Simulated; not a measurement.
Calculated with an electronic-structure code: Rb2IrBr6, settings compared

Run with:

```bash
dft run input.yaml --threads 1 --pin off --max-ram 2560MiB --backend cpu --events-out ev --progress --plain --runs-dir out
```

Input:

```yaml
crystal:
  lattice:
    - [0.0, 5.23611199, 5.23611199]
    - [5.23611199, 0.0, 5.23611199]
    - [5.23611199, 5.23611199, 0.0]
  atoms:
    - { symbol: Rb, position: [0.25, 0.25, 0.25] }
    - { symbol: Rb, position: [0.75, 0.75, 0.75] }
    - { symbol: Ir, position: [0.0, 0.0, 0.0] }
    - { symbol: Br, position: [0.76, 0.24, 0.24] }
    - { symbol: Br, position: [0.24, 0.76, 0.24] }
    - { symbol: Br, position: [0.24, 0.76, 0.76] }
    - { symbol: Br, position: [0.76, 0.24, 0.76] }
    - { symbol: Br, position: [0.24, 0.24, 0.76] }
    - { symbol: Br, position: [0.76, 0.76, 0.24] }
  symmetry: { tolerance: 0.0003 }
kpoints:
  mp_grid: { grid: [3, 3, 3], shift: [0, 0, 0] }
magnetization:
  spin_polarized: false
scf:
  occupations: { method: fermi_dirac }
hamiltonian:
  pseudopotentials: { kind: paw }
  xc: r2scan
basis:
  ecutwfc: 500
output:
  forces: true
  stress: true
  eigenvalues: true
```

Origin of the cell: a known structure type with other elements, at an estimated volume, so it need not be a known compound.

The smearing width isn't typed, so it takes its default of 0.1 eV.

Output of this run (shortened):

```
SCF iter   1: F=—  HF=-35271.988867 eV  Δρ=3.31e-3  dr2=2.98e-2  dr2_τ=1.18e-1  defer=5
SCF iter   2: F=—  HF=-35272.082097 eV  Δρ=1.15e-3  dr2=6.55e-3  dr2_τ=2.04e-4  defer=12
SCF iter   3: F=—  HF=-35272.082573 eV  Δρ=7.16e-4  dr2=4.12e-3  dr2_τ=7.94e-5  defer=4
SCF iter   4: F=—  HF=-35272.082177 eV  Δρ=5.65e-4  dr2=1.45e-3  dr2_τ=1.34e-5  defer=4
SCF iter   5: F=—  HF=-35272.082046 eV  Δρ=2.45e-4  dr2=5.59e-4  dr2_τ=1.46e-5  defer=4
SCF iter   6: F=—  HF=-35272.081950 eV  Δρ=5.85e-5  dr2=9.43e-6  dr2_τ=7.49e-7  defer=4
SCF iter   7: F=—  HF=-35272.081860 eV  Δρ=1.18e-5  dr2=4.81e-7  dr2_τ=4.33e-8  defer=4
SCF iter   8: F=-35272.081860 eV  HF=-35272.081860 eV  Δρ=1.59e-6  dr2=7.76e-9  dr2_τ=3.18e-9
SCF 1 converged in 8 iterations: F = -35272.081860 eV  dr2 = 7.76e-9
SCF converged after 8 iterations
Free energy (F): -35272.081860 eV
Harris-Foulkes:  -35272.081860 eV  (|F-HF|=4.55e-9)
Internal energy: -35271.863581 eV  (E = F + TS)
E sigma→0 (E₀):  -35271.972721 eV
Entropy (-TS):   -0.218279 eV (-24.253 meV/atom)
Fermi energy:    3.353059 eV
--- Per-component energies (eV) ---
  E_band       = -711.666659
  E_kinetic    = 1809.638984
  E_local      = -5682.522844  (includes V_loc(G=0)·N_el)
  E_nonlocal   = 837.542923
  E_hartree    = 1974.697224
  E_xc         = -2006.477955
  E_vxc        = -1318.040279  (∫ρ·V_xc dr)
  E_paw        = -28140.969460  (= ΣΔE_a)
  E_vpaw       = -379.071146  (= ΣTr[D̂ρ^β])
  E_aug_tail   = -0.000016  (compensation charges beyond the density's cutoff)
  E_vtau       = 71.395593  (kinetic-family band-sum trace: ∫τ·v_τ [+ j·A + Jᵃ·Aᵃ] dr)
  E_ewald      = -4062.212526
  E_core_change = -1.559911  (= ΣΔE_core)
  E_smearing   = -0.218279  (= −TS)
  Σ components = -35272.081860   (vs F -35272.081860, Δ=0.00e0)
--- Forces (eV/Å), atoms counted from 1 ---
  atom   1  Rb     0.000000    -0.000000    -0.000000
[… 3 lines left out …]
  atom   5  Br     0.000000    -0.353698    -0.000000
  atom   6  Br     0.353698     0.000000    -0.000000
  atom   7  Br    -0.000000     0.353698    -0.000000
  atom   8  Br     0.000000     0.000000    -0.353698
  atom   9  Br     0.000000     0.000000     0.353698
  max |Σ_I F_I| component: 1.11e-16 eV/Å
--- Stress (GPa, compression-positive) ---
       -0.913923      -0.000000       0.000000
        0.000000      -0.913923      -0.000000
        0.000000      -0.000000      -0.913923
  P = ⅓ Tr σ = -0.9139 GPa (-9.139 kbar)
```

The same input was run again with these changes:

1. `hamiltonian.hubbard` default → { sites: [{ species: Ir, l: d, u_eff: 3.0 }], double_counting: fll }
2. `scf.mixing.algorithm` default → broyden; `scf.mixing.beta` default → 0.9; `magnetization` { spin_polarized: false } → { spin_polarized: true } (starts: flip); typed moments: none
3. `scf.lower_state_search` default → "off"; `scf.occupations.method` fermi_dirac → gaussian; `scf.occupations.width` default → 0.001
4. `crystal.symmetry` { tolerance: 0.0003 } → { detect: false }; typed moments: none

```tsv
run	end	SCF iterations	P (GPa)	max force component (eV/Å)	moment (μB)	ΔE(σ→0) (meV/atom)
base	converged	8	-0.91	0.354	–	0
1	converged	10	-0.77	0.251	–	–
2	converged	19	-0.89	0.359	0.90	-5.03
3	converged	14	-0.96	0.353	–	7.74
4	converged	8	-0.91	0.354	–	0.00
```

Energies are compared only where functional, datasets, charge and starting cell are the same.

Caveats of the base run: no moments, though an odd count or open d shells may carry them; no spin-orbit coupling, though heavy elements are present; the k mesh is coarse if the cell is a metal.

Run 2: one start, so the magnetic state may not be the lowest; spin is on but no moment was typed.

Time of the base run: 15 s on 1 thread of Arm Neoverse V1, with other jobs on the host, peak memory 1.4 GiB, from the program's own first density.
